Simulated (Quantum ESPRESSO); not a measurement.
# NaF (Villiaumite): zone-centre phonons, part 3 of 4

Aim: the zone-centre modes of NaF (Villiaumite).

Quantum ESPRESSO 7.5; DFT LDA, scalar-relativistic, plane waves, PseudoDojo norm-conserving pseudopotentials.

So far. Step 6 (Zone-centre analysis): The rule moves no optical mode by more than 0.1 cm⁻¹. Step 7 (The LO-TO splitting (1 0 0)): The field moves one mode, from 276 to 428 cm⁻¹; the others stay.

**9. Linear response at Γ, volume × 0.94**

It starts from a fresh copy of the ground state of step 8.

Contents of ph.in:

```
phonons
&inputph
   prefix = 'x'
   outdir = './tmp'
   fildyn = 's.dyn'
   tr2_ph = 1.0d-18
   epsil = .true.
/
0.000000000000 0.000000000000 0.000000000000
```

Command:

```sh
$ OMP_NUM_THREADS=1 mpirun -n 4 ph.x -nk 4 -in ph.in > ph.out
```

What it wrote:

```text
[banners, grids, parts of the stress and lines that vanish by symmetry left out]
[banner, memory and clock lines left out]
Program PHONON v.7.5

     ./tmp/x.save/

     IMPORTANT: XC functional enforced from input :
     Exchange-correlation= PW
                           (   1   4   0   0   0   0   0)
     Any further DFT definition will be discarded
     Please, verify this is what you really want

     G-vector sticks info

     Reading collected, re-writing distributed wavefunctions in ./tmp/

     Number and degeneracy of irreps per q-point
       N         xq(1)         xq(2)         xq(3)   N irreps
       1   0.000000000   0.000000000   0.000000000       2
        3   3

     Calculation of q =    0.0000000   0.0000000   0.0000000

     phonons

     bravais-lattice index     =            2
     lattice parameter (alat)  =       8.3341  a.u.
     unit-cell volume          =     144.7154 (a.u.)^3
     number of atoms/cell      =            2
     number of atomic types    =            2
     kinetic-energy cut-off    =      97.0000  Ry
     charge density cut-off    =     388.0000  Ry
     convergence threshold     =      1.0E-18
     beta                      =       0.7000
     number of iterations used =            4
     Exchange-correlation= PW
                           (   1   4   0   0   0   0   0)

     celldm(1)=    8.33409  celldm(2)=    0.00000  celldm(3)=    0.00000
     celldm(4)=    0.00000  celldm(5)=    0.00000  celldm(6)=    0.00000

     crystal axes: (cart. coord. in units of alat)
               a(1) = ( -0.5000  0.0000  0.5000 )
               a(2) = (  0.0000  0.5000  0.5000 )
               a(3) = ( -0.5000  0.5000  0.0000 )

     reciprocal axes: (cart. coord. in units 2 pi/alat)
               b(1) = ( -1.0000 -1.0000  1.0000 )
               b(2) = (  1.0000  1.0000  1.0000 )
               b(3) = ( -1.0000  1.0000 -1.0000 )

     Atoms inside the unit cell:

     Cartesian axes

     site n.  atom      mass           positions (alat units)
        1  Na     22.9898   tau(    1) = (    0.00000    0.00000    0.00000  )
        2  F      18.9984   tau(    2) = (   -0.50000    0.50000    0.50000  )

     Computing dynamical matrix for
                    q = (   0.0000000   0.0000000   0.0000000 )

     49 Sym.Ops. (with q -> -q+G )

     G cutoff =  682.6350  (  18643 G-vectors)     FFT grid: ( 40, 40, 40)
     number of k points=    29
                       cart. coord. in units 2pi/alat
        k(    1) = (   0.0000000   0.0000000   0.0000000), wk =   0.0039062
        k(    2) = (  -0.1250000   0.1250000  -0.1250000), wk =   0.0312500
        k(    3) = (  -0.2500000   0.2500000  -0.2500000), wk =   0.0312500
        [... further k-points left out ...]

     PseudoPot. # 1 for Na read from file:
     ./pseudo/Na.upf
     Pseudo is Norm-conserving, Zval =  9.0
     Using radial grid of 1968 points,  4 beta functions with:
                l(1) =   0
                l(2) =   0
                l(3) =   1
                l(4) =   1

     PseudoPot. # 2 for F  read from file:
     ./pseudo/F.upf
     Pseudo is Norm-conserving + core correction, Zval =  7.0
     Using radial grid of  824 points,  5 beta functions with:
                l(1) =   0
                l(2) =   0
                l(3) =   1
                l(4) =   1
                l(5) =   2

     Mode symmetry, O_h (m-3m)  point group:

     Electric field:
     Dielectric constant
     Born effective charges as d Force / d E

     Atomic displacements:
     There are    2 irreducible representations

     Representation     1      3 modes -  To be done

     Representation     2      3 modes -  To be done

     Alpha used in Ewald sum =   2.8000

     Electric Fields Calculation

      iter #   1   av.it.:   5.4
      thresh= 1.000E-02 alpha_mix =  0.700 |ddv_scf|^2 =  3.376E-09

      iter #   2   av.it.:  10.9
      thresh= 5.810E-06 alpha_mix =  0.700 |ddv_scf|^2 =  5.414E-11

      iter #   3   av.it.:  11.0
      thresh= 7.358E-07 alpha_mix =  0.700 |ddv_scf|^2 =  2.940E-12

      iter #   4   av.it.:  10.9
      thresh= 1.715E-07 alpha_mix =  0.700 |ddv_scf|^2 =  4.537E-14

      iter #   5   av.it.:  10.8
      thresh= 2.130E-08 alpha_mix =  0.700 |ddv_scf|^2 =  8.440E-17

      iter #   6   av.it.:  11.3
      thresh= 9.187E-10 alpha_mix =  0.700 |ddv_scf|^2 =  1.491E-18

      iter #   7   av.it.:  11.1
      thresh= 1.221E-10 alpha_mix =  0.700 |ddv_scf|^2 =  1.430E-20

     End of electric fields calculation

          Dielectric constant in cartesian axis

          (       1.944291043      -0.000000000       0.000000000 )
          (      -0.000000000       1.944291043      -0.000000000 )
          (       0.000000000       0.000000000       1.944291043 )

          Effective charges (d Force / dE) in cartesian axis without acoustic sum rule applied (asr)

           atom    1  Na    Mean Z*:        0.98875
      Ex  (        0.98875        0.00000        0.00000 )
      Ey  (        0.00000        0.98875        0.00000 )
      Ez  (        0.00000        0.00000        0.98875 )
           atom    2  F     Mean Z*:       -0.98811
      Ex  (       -0.98811        0.00000        0.00000 )
      Ey  (        0.00000       -0.98811       -0.00000 )
      Ez  (        0.00000       -0.00000       -0.98811 )

          Effective charges Sum: Mean:        0.00064
              0.00064        0.00000        0.00000
              0.00000        0.00064       -0.00000
              0.00000       -0.00000        0.00064

          Effective charges (d Force / dE) in cartesian axis with asr applied:
           atom    1  Na    Mean Z*:        0.98843
      E*x (        0.98843       -0.00000       -0.00000 )
      E*y (       -0.00000        0.98843        0.00000 )
      E*z (       -0.00000        0.00000        0.98843 )
           atom    2  F     Mean Z*:       -0.98843
      E*x (       -0.98843        0.00000        0.00000 )
      E*y (        0.00000       -0.98843       -0.00000 )
      E*z (        0.00000       -0.00000       -0.98843 )

     Representation #   1 modes #   1   2   3

     Self-consistent Calculation

      iter #   1   av.it.:   6.6
      thresh= 1.000E-02 alpha_mix =  0.700 |ddv_scf|^2 =  1.222E-06

      iter #   2   av.it.:  10.8
      thresh= 1.105E-04 alpha_mix =  0.700 |ddv_scf|^2 =  1.448E-09

      iter #   3   av.it.:  11.5
      thresh= 3.805E-06 alpha_mix =  0.700 |ddv_scf|^2 =  5.988E-11

      iter #   4   av.it.:  11.5
      thresh= 7.738E-07 alpha_mix =  0.700 |ddv_scf|^2 =  6.766E-13

      iter #   5   av.it.:  11.2
      thresh= 8.226E-08 alpha_mix =  0.700 |ddv_scf|^2 =  6.901E-16

      iter #   6   av.it.:  11.6
      thresh= 2.627E-09 alpha_mix =  0.700 |ddv_scf|^2 =  3.532E-17

      iter #   7   av.it.:  11.4
      thresh= 5.943E-10 alpha_mix =  0.700 |ddv_scf|^2 =  1.584E-19

     End of self-consistent calculation

     Convergence has been achieved

     Representation #   2 modes #   4   5   6

     Self-consistent Calculation

      iter #   1   av.it.:   7.0
      thresh= 1.000E-02 alpha_mix =  0.700 |ddv_scf|^2 =  2.220E-06

      iter #   2   av.it.:  10.9
      thresh= 1.490E-04 alpha_mix =  0.700 |ddv_scf|^2 =  8.532E-09

      iter #   3   av.it.:  11.2
      thresh= 9.237E-06 alpha_mix =  0.700 |ddv_scf|^2 =  3.367E-11

      iter #   4   av.it.:  11.4
      thresh= 5.802E-07 alpha_mix =  0.700 |ddv_scf|^2 =  1.306E-12

      iter #   5   av.it.:  11.5
      thresh= 1.143E-07 alpha_mix =  0.700 |ddv_scf|^2 =  5.958E-15

      iter #   6   av.it.:  11.5
      thresh= 7.719E-09 alpha_mix =  0.700 |ddv_scf|^2 =  7.860E-18

      iter #   7   av.it.:  11.4
      thresh= 2.804E-10 alpha_mix =  0.700 |ddv_scf|^2 =  4.471E-19

     End of self-consistent calculation

     Convergence has been achieved

     Number of q in the star =    1
     List of q in the star:
          1   0.000000000   0.000000000   0.000000000

          Dielectric constant in cartesian axis

          (       1.944291043      -0.000000000       0.000000000 )
          (      -0.000000000       1.944291043      -0.000000000 )
          (       0.000000000       0.000000000       1.944291043 )

          Effective charges (d Force / dE) in cartesian axis without acoustic sum rule applied (asr)

           atom    1  Na    Mean Z*:        0.98875
      Ex  (        0.98875        0.00000        0.00000 )
      Ey  (        0.00000        0.98875        0.00000 )
      Ez  (        0.00000        0.00000        0.98875 )
           atom    2  F     Mean Z*:       -0.98811
      Ex  (       -0.98811        0.00000        0.00000 )
      Ey  (        0.00000       -0.98811       -0.00000 )
      Ez  (        0.00000       -0.00000       -0.98811 )

          Effective charges Sum: Mean:        0.00064
              0.00064        0.00000        0.00000
              0.00000        0.00064       -0.00000
              0.00000       -0.00000        0.00064

          Effective charges (d Force / dE) in cartesian axis with asr applied:
           atom    1  Na    Mean Z*:        0.98843
      E*x (        0.98843       -0.00000       -0.00000 )
      E*y (       -0.00000        0.98843        0.00000 )
      E*z (       -0.00000        0.00000        0.98843 )
           atom    2  F     Mean Z*:       -0.98843
      E*x (       -0.98843        0.00000        0.00000 )
      E*y (        0.00000       -0.98843       -0.00000 )
      E*z (        0.00000       -0.00000       -0.98843 )

     Diagonalizing the dynamical matrix

     q = (    0.000000000   0.000000000   0.000000000 )

 **************************************************************************
     freq (    1) =       0.026535 [THz] =       0.885124 [cm-1]
     freq (    2) =       0.026535 [THz] =       0.885124 [cm-1]
     freq (    3) =       0.026535 [THz] =       0.885124 [cm-1]
     freq (    4) =       9.490176 [THz] =     316.558186 [cm-1]
     freq (    5) =       9.490176 [THz] =     316.558186 [cm-1]
     freq (    6) =       9.490176 [THz] =     316.558186 [cm-1]
 **************************************************************************

     Mode symmetry, O_h (m-3m)  point group:

     freq (   1-   3) =          0.9  [cm-1]   --> T_1u G_15  G_4- I
     freq (   4-   6) =        316.6  [cm-1]   --> T_1u G_15  G_4- I
```

Run time: 65 s. Hardware: 4 MPI ranks of Arm Neoverse V1, shared host; 4.3 min of CPU time.

Numbers from this step:

| Property | Result |
| --- | --- |
| miss of the charge sum rule | 6.40e-4 e |
| largest acoustic frequency at the zone centre before the sum rule | 0.89 cm⁻¹ |
| highest optical zone-centre mode (no LO-TO term) | 316.6 cm⁻¹ |
| lowest optical zone-centre mode | 316.6 cm⁻¹ |
| mean high-frequency dielectric constant | 1.944 |
| largest Born charge in size (third of the trace) | 0.9888 e |

Born charge (rows field, columns displacement), before the sum rule (e), principal values of the symmetric part by kind of site:

```csv
atom,atoms with these values,low,middle,high,mean
Na1,1,0.9888,0.9888,0.9888,0.9888
F2,1,-0.9881,-0.9881,-0.9881,-0.9881
```

In full for F2:

```
-0.9881  0.0000  0.0000
 0.0000 -0.9881  0.0000
 0.0000  0.0000 -0.9881
```

High-frequency dielectric tensor:

```
1.94 0.00 0.00
0.00 1.94 0.00
0.00 0.00 1.94
```

The highest optical mode without the LO-TO term lies at 316.6 cm⁻¹.

**10. Ground state, volume × 0.97**

Contents of scf.in:

```
&control
   calculation = 'scf'
   prefix = 'x'
   outdir = './tmp'
   pseudo_dir = './pseudo'
   tprnfor = .true.
   tstress = .true.
/
&system
   ibrav = 2
   celldm(1) = 8.42182536
   nat = 2
   ntyp = 2
   ecutwfc = 97.0
   occupations = 'fixed'
   nbnd = 10
/
&electrons
   conv_thr = 1.0d-12
   mixing_beta = 0.7
   electron_maxstep = 100
/
ATOMIC_SPECIES
 Na     22.9898  Na.upf
 F      18.9984  F.upf
ATOMIC_POSITIONS crystal
 Na     0.000000000   0.000000000   0.000000000
 F      0.500000000   0.500000000   0.500000000
K_POINTS automatic
 8 8 8 0 0 0
```

Command:

```sh
$ OMP_NUM_THREADS=1 mpirun -n 4 pw.x -nk 4 -in scf.in > scf.out
```

What it wrote:

```text
[banners, grids, parts of the stress and lines that vanish by symmetry left out]
[banner, memory and clock lines left out]
Program PWSCF v.7.5

[...]
kinetic-energy cutoff     =      97.0000  Ry
     charge density cutoff     =     388.0000  Ry
     scf convergence threshold =      1.0E-12
[...]
Exchange-correlation= SLA  PW   NOGX NOGC
                           (   1   4   0   0   0   0   0)
[...]
48 Sym. Ops., with inversion, found
[...]
number of k points=    29
[...]
End of self-consistent calculation
[...]
highest occupied, lowest unoccupied level (ev):     1.4184    8.0827
!    total energy              =    -140.61682807 Ry
[...]
convergence has been achieved in  10 iterations
[...]
atom    1 type  1   force =     0.00000000    0.00000000    0.00000000
     atom    2 type  2   force =     0.00000000    0.00000000    0.00000000
     Total force =     0.000000     Total SCF correction =     0.000000
[...]
total   stress  (Ry/bohr**3)                   (kbar)     P=       19.99
[...]
XML data file, charge density, pseudopotentials, collected wavefunctions
```

Run time: 3.9 s. Hardware: 4 MPI ranks; 15 s of CPU time.

This step gave:

```
volume per atom   : 11.06 Å³
pressure          : 1.999 GPa
gap on the k-mesh : 6.664 eV
```

**11. Zone-centre response, volume × 0.97**

It starts from a fresh copy of the ground state of step 10.

ph.in is that of step 9.

Command:

```sh
$ OMP_NUM_THREADS=1 mpirun -n 4 ph.x -nk 4 -in ph.in > ph.out
```

What it wrote:

```text
[banners, grids, parts of the stress and lines that vanish by symmetry left out]
[banner, memory and clock lines left out]
Program PHONON v.7.5

[...]
Exchange-correlation= PW
                           (   1   4   0   0   0   0   0)
[...]
kinetic-energy cut-off    =      97.0000  Ry
     charge density cut-off    =     388.0000  Ry
     convergence threshold     =      1.0E-18
[...]
Exchange-correlation= PW
                           (   1   4   0   0   0   0   0)
[...]
q = (   0.0000000   0.0000000   0.0000000 )
     49 Sym.Ops. (with q -> -q+G )
     G cutoff =  697.0829  (  19339 G-vectors)     FFT grid: ( 40, 40, 40)
     number of k points=    29
[...]
Mode symmetry, O_h (m-3m)  point group:
[...]
Dielectric constant
[...]
End of electric fields calculation
          Dielectric constant in cartesian axis
          (       1.937390294      -0.000000000       0.000000000 )
[...]
Ey  (       -0.00000        0.99401        0.00000 )
      Ez  (        0.00000        0.00000        0.99401 )
           atom    2  F     Mean Z*:       -0.99338
      Ex  (       -0.99338        0.00000        0.00000 )
      Ey  (        0.00000       -0.99338       -0.00000 )
      Ez  (        0.00000       -0.00000       -0.99338 )
          Effective charges Sum: Mean:        0.00063
[...]
Effective charges (d Force / dE) in cartesian axis with asr applied:
           atom    1  Na    Mean Z*:        0.99370
[...]
atom    2  F     Mean Z*:       -0.99370
[...]
q = (    0.000000000   0.000000000   0.000000000 )
[...]
freq (    1) =       0.030442 [THz] =       1.015442 [cm-1]
     freq (    2) =       0.030442 [THz] =       1.015442 [cm-1]
     freq (    3) =       0.030442 [THz] =       1.015442 [cm-1]
     freq (    4) =       8.866443 [THz] =     295.752714 [cm-1]
     freq (    5) =       8.866443 [THz] =     295.752714 [cm-1]
     freq (    6) =       8.866443 [THz] =     295.752714 [cm-1]
[...]
Mode symmetry, O_h (m-3m)  point group:
     freq (   1-   3) =          1.0  [cm-1]   --> T_1u G_15  G_4- I
     freq (   4-   6) =        295.8  [cm-1]   --> T_1u G_15  G_4- I
```

Wall time 66 s (4 MPI ranks); 4.3 min of CPU time.

This step gave:

* miss of the charge sum rule: 6.30e-4 e
* largest acoustic frequency at the zone centre before the sum rule: 1.02 cm⁻¹
* highest optical zone-centre mode (no LO-TO term): 295.8 cm⁻¹
* lowest optical zone-centre mode: 295.8 cm⁻¹
* mean high-frequency dielectric constant: 1.937
* largest Born charge in size (third of the trace): 0.994 e

Born charge (rows field, columns displacement), before the sum rule (e), principal values of the symmetric part by kind of site:

```csv
atom,atoms with these values,low,middle,high,mean
Na1,1,0.9940,0.9940,0.9940,0.9940
F2,1,-0.9934,-0.9934,-0.9934,-0.9934
```

In full for F2:

```
-0.9934  0.0000  0.0000
 0.0000 -0.9934  0.0000
 0.0000  0.0000 -0.9934
```

The highest optical mode without the LO-TO term lies at 295.8 cm⁻¹, -20.8 from the run before.

**12. Self-consistent run for the response, volume × 1.03**

Changes to scf.in since step 10:

```diff
@@ -10,3 +10,3 @@
    ibrav = 2
-   celldm(1) = 8.42182536
+   celldm(1) = 8.59200909
    nat = 2
```

Command:

```sh
$ OMP_NUM_THREADS=1 mpirun -n 4 pw.x -nk 4 -in scf.in > scf.out
```

What it wrote:

```text
[banners, grids, parts of the stress and lines that vanish by symmetry left out]
[banner, memory and clock lines left out]
Program PWSCF v.7.5

[...]
kinetic-energy cutoff     =      97.0000  Ry
     charge density cutoff     =     388.0000  Ry
     scf convergence threshold =      1.0E-12
[...]
Exchange-correlation= SLA  PW   NOGX NOGC
                           (   1   4   0   0   0   0   0)
[...]
48 Sym. Ops., with inversion, found
[...]
number of k points=    29
[...]
End of self-consistent calculation
[...]
highest occupied, lowest unoccupied level (ev):     0.9254    7.2314
!    total energy              =    -140.61687106 Ry
[...]
convergence has been achieved in  11 iterations
[...]
atom    1 type  1   force =     0.00000000    0.00000000    0.00000000
     atom    2 type  2   force =     0.00000000    0.00000000    0.00000000
     Total force =     0.000000     Total SCF correction =     0.000000
[...]
total   stress  (Ry/bohr**3)                   (kbar)     P=      -16.99
[...]
XML data file, charge density, pseudopotentials, collected wavefunctions
```

It took 4.2 s on 4 MPI ranks.

This step gave:

```
volume per atom   : 11.75 Å³
pressure          : -1.699 GPa
gap on the k-mesh : 6.306 eV
```

**13. Linear response at Γ, volume × 1.03**

It starts from a fresh copy of the ground state of step 12.

ph.in is that of step 11.

Command:

```sh
$ OMP_NUM_THREADS=1 mpirun -n 4 ph.x -nk 4 -in ph.in > ph.out
```

What it wrote:

```text
[banners, grids, parts of the stress and lines that vanish by symmetry left out]
[banner, memory and clock lines left out]
Program PHONON v.7.5

[...]
Exchange-correlation= PW
                           (   1   4   0   0   0   0   0)
[...]
kinetic-energy cut-off    =      97.0000  Ry
     charge density cut-off    =     388.0000  Ry
     convergence threshold     =      1.0E-18
[...]
Exchange-correlation= PW
                           (   1   4   0   0   0   0   0)
[...]
q = (   0.0000000   0.0000000   0.0000000 )
     49 Sym.Ops. (with q -> -q+G )
     G cutoff =  725.5401  (  20395 G-vectors)     FFT grid: ( 40, 40, 40)
     number of k points=    29
[...]
Mode symmetry, O_h (m-3m)  point group:
[...]
Dielectric constant
[...]
End of electric fields calculation
          Dielectric constant in cartesian axis
          (       1.924104273      -0.000000000       0.000000000 )
[...]
Ey  (        0.00000        1.00387       -0.00000 )
      Ez  (        0.00000       -0.00000        1.00387 )
           atom    2  F     Mean Z*:       -1.00325
      Ex  (       -1.00325       -0.00000        0.00000 )
      Ey  (        0.00000       -1.00325       -0.00000 )
      Ez  (        0.00000       -0.00000       -1.00325 )
          Effective charges Sum: Mean:        0.00062
[...]
Effective charges (d Force / dE) in cartesian axis with asr applied:
           atom    1  Na    Mean Z*:        1.00356
[...]
atom    2  F     Mean Z*:       -1.00356
[...]
q = (    0.000000000   0.000000000   0.000000000 )
[...]
freq (    1) =       0.106727 [THz] =       3.560022 [cm-1]
     freq (    2) =       0.106727 [THz] =       3.560022 [cm-1]
     freq (    3) =       0.106727 [THz] =       3.560022 [cm-1]
     freq (    4) =       7.715721 [THz] =     257.368760 [cm-1]
     freq (    5) =       7.715721 [THz] =     257.368760 [cm-1]
     freq (    6) =       7.715721 [THz] =     257.368760 [cm-1]
[...]
Mode symmetry, O_h (m-3m)  point group:
     freq (   1-   3) =          3.6  [cm-1]   --> T_1u G_15  G_4- I
     freq (   4-   6) =        257.4  [cm-1]   --> T_1u G_15  G_4- I
```

The job ended after 67 s (4 MPI ranks).

Numbers from this step:

```
miss of the charge sum rule                                       : 6.20e-4 e
largest acoustic frequency at the zone centre before the sum rule : 3.56 cm⁻¹
highest optical zone-centre mode (no LO-TO term)                  : 257.4 cm⁻¹
lowest optical zone-centre mode                                   : 257.4 cm⁻¹
mean high-frequency dielectric constant                           : 1.924
largest Born charge in size (third of the trace)                  : 1.004 e
```

Born charge (rows field, columns displacement), before the sum rule (e), principal values of the symmetric part by kind of site:

```csv
atom,atoms with these values,low,middle,high,mean
Na1,1,1.00,1.00,1.00,1.00
F2,1,-1.00,-1.00,-1.00,-1.00
```

In full for Na1:

```
1.00 0.00 0.00
0.00 1.00 0.00
0.00 0.00 1.00
```

The highest optical mode without the LO-TO term lies at 257.4 cm⁻¹, -38.4 from the run before.

(Continued in part 4 of 4.)

[Host names and launcher messages were left out of these logs when they were recorded.]

[Logs are printed without paths, hosts, clocks, repeated set-up lines and the standing remarks that a program may print on its own settings, such as how far it seeks lower states.]

[Hosts, paths, dates, database ids (printed as entryN), source tags and the programs' standing remarks are cut or masked in the printed files.]
